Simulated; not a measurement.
**CsBr: the band gap up the ladder of functionals**

The task here is to estimate one member of a computed series from the others.

Program: an electronic-structure code. PAW datasets, plane waves. (Calculated; spin-unpolarised; the phase may be known or hypothetical.)

**The structure to begin with**

The cell was relaxed beforehand with r2SCAN.

It is cubic, Fm-3m (No. 225); a = 7.314 Å in the conventional setting, 48.91 Å³ an atom. Around Cs lie 6 Br at 3.66 Å; around Br lie 6 Cs at 3.66 Å.

As a file:

```
Cs Br
1.0
     0.00000    3.65696    3.65696
     3.65696    0.00000    3.65696
     3.65696    3.65696    0.00000
Cs Br
1 1
Direct
  0.00000 0.00000 0.00000
  0.50000 0.50000 0.50000
```

The first run:

input.yaml

```yaml
crystal:
  lattice:
    - [0.0, 3.6569616483, 3.6569616483]
    - [3.6569616483, 0.0, 3.6569616483]
    - [3.6569616483, 3.6569616483, 0.0]
  atoms:
    - { symbol: Cs, position: [0.0, 0.0, 0.0] }
    - { symbol: Br, position: [0.5, 0.5, 0.5] }
kpoints:
  mp_grid: { grid: [6, 6, 6] }
  band_path:
    path:
      - [[0.0, 0.0, 0.0], [0.5, 4.528338194309e-35, 0.5], [0.625, 0.25, 0.625]]
      - [[0.375, 0.375, 0.75], [0.0, 0.0, 0.0], [0.5, 0.5, 0.5], [0.5, 0.25, 0.75], [0.5, 4.528338194309e-35, 0.5]]
    npoints: 10
hamiltonian:
  xc: pbe
scf:
  occupations: { method: fermi_dirac, width: 0.02 }
  n_extra_bands: 4
output:
  forces: true
  stress: true
  eigenvalues: true
```

Run with:

```sh
> dft run input.yaml --threads 2 --pin off --max-ram 2211MiB --backend cpu --events-out ev --progress --plain --runs-dir out
```

Steps of the session up to this table: Band structure with PBE; r2SCAN at the same geometry; HSE06; Single point with PBE+SOC; PBE0 at the same geometry; Single point with LDA; G0W0 on PBE; Quasiparticle levels, G0W0@PBE; Single point with DDH-PBE0; Single point with HSE06+SOC; r2SCANh at the same geometry; LC-ωPBE.

One table of the session follows, with a row left open; its other results are not shown here.

| level | gap (eV) |
| --- | --- |
| PBE | 4.35 |
| r2SCAN | 4.91 |
| HSE06 | 5.47 |
| PBE+SOC | 4.19 |
| PBE0 | 6.19 |
| LDA | ? |
| G0W0@PBE (291 empty bands) | 6.69 |
| G0W0@PBE (724 empty bands) | 6.82 |
| DDH-PBE0 | 7.26 |
| HSE06+SOC | 5.29 |
| r2SCANh | 5.52 |
| LC-ωPBE | 10.54 |

Estimate the missing values for LDA.

As computed: gap (eV): 3.95. In the column «gap (eV)» it is the lowest.

Meshes: PBE 6×6×6, r2SCAN 6×6×6, HSE06 4×4×4, PBE+SOC 6×6×6, PBE0 4×4×4, LDA 6×6×6, DDH-PBE0 4×4×4, HSE06+SOC 4×4×4, r2SCANh 4×4×4, LC-ωPBE 4×4×4.

In words: The gap runs from 3.95 eV (LDA) to 10.54 eV (LC-ωPBE). PBE reaches 64 % of the G0W0@PBE value, and r2SCAN 72 %. PBE0 lies 0.72 eV above HSE06, which differs from it by screening the long-range exchange. G0W0 here is at a finite number of bands, screening cutoff and k mesh, not at the basis limit.

To keep in mind: Warnings in the runs' records: stress scf threshold loose, stress exchange threshold loose.

Timing: 12 timed runs behind this (inputs of 2 atoms) needed 1.9 s to 16 min of wall time each (median 63 s), on 2 threads (processor not recorded). For example: LDA single point, 1.9 s; PBE band structure, 3.1 s; r2SCAN single point, 5.4 s; HSE06 single point, 62 s; PBE0 single point, 63 s; r2SCANh single point, 82 s. Each time covers all that its run computed. The program was a development build.
